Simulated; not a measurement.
GaP:

```xyz
2
Lattice="3.4567 0.0000 0.0000 0.0000 3.4567 0.0000 0.0000 0.0000 2.8026" Properties=species:S:1:pos:R:3 pbc="T T T"
Ga    0.0000    0.0000    0.0000
P     1.7283    1.7283    1.4013
```

The cell was built by a generator and needn't be a form met in nature.

```yaml
Program: an electronic-structure code
Task: single point
Functional: PBE
Potentials_or_basis: built-in PAW
Cutoff: "420 eV (not typed: the program's choice for these potentials)"
k_mesh: 8 × 8 × 9
Occupations: fermi-dirac, width 0.05 eV
Spin: no spin polarisation
```

On this cell: pressure -0.2 GPa; largest force under 0.003 eV/Å; band gap on the k mesh none (metal or under the smearing width).

The same run follows on a disturbed copy (atoms moved at random, drawn with an rms of 0.05 Å):

```
CELL_PARAMETERS angstrom
3.45666 0.00000 0.00000
0.00000 3.45666 0.00000
0.00000 0.00000 2.80256
ATOMIC_POSITIONS crystal
Ga 0.99930 0.01410 0.99250
P 0.48956 0.50070 0.51611
```

Problem. What does the disturbed cell give?

Solution. The energy (extrapolated to zero smearing) moves by -0.8 meV/atom; pressure -0.1 GPa; largest force 0.094 eV/Å; band gap on the k mesh none (metal or under the smearing width).

Forces in eV/Å, atoms in the order of the input:
```
Ga  -0.029 -0.039 -0.081
P    0.029  0.039  0.081
```

Stress tensor (GPa, compression positive):
```
-0.04  0.12 -0.04
 0.12 -0.06 -0.05
-0.04 -0.05 -0.28
```

Time and hardware: of two timed runs behind this (PBE single point; inputs of 2 atoms), the shorter took 1.8 s of wall time and the longer 7.7 s, on one thread of Intel Xeon at 2.3 GHz. Launch command: `dft run input.yaml --threads 1 --pin off --max-ram 3584MiB --backend cpu --events-out ev --progress --plain --runs-dir out`. The hosts were shared with other jobs. The program was a development build.
